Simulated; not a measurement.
Cu Kα1 powder pattern (kinematic, no thermal factors).
```csv
2θ (°),relative intensity
16.84,33
34.07,9
34.85,29
42.71,100
48.49,35
51.70,9
52.13,14
55.72,6
60.59,8
71.00,11
72.19,5
73.58,3
73.94,19
81.15,4
81.60,6
86.54,26
```

The pattern is computed from a structure relaxed with DFT PBE, scalar-relativistic, plane waves, PAW. No spin polarisation. Its elements are Co, W.

Question: Give the structure.

Answer: Co2W.
Space group I4/mmm (No. 139). a = 2.653 Å, b = 2.653 Å, c = 10.519 Å, α = 90.00°, β = 90.00°, γ = 90.00°
| atom | site | symmetry | x | y | z |
| --- | --- | --- | --- | --- | --- |
| Co | 4e | 4mm | 0.5000 | 0.5000 | 0.1718 |
| W | 2a | 4/mmm | 0.0000 | 0.0000 | 0.0000 |

A pattern alone doesn't exclude other cells with like lines; this is the one computed.

The cell was found from a structure generator's guess, not taken from experiment.

Of two of the runs behind this (inputs of 3 atoms), the shorter took 1.9 min of wall time and the longer 3.4 min, on 4 threads of Intel Xeon at 2.5 GHz (Skylake/Cascade Lake). The hosts were shared with other jobs. The program was a development build.
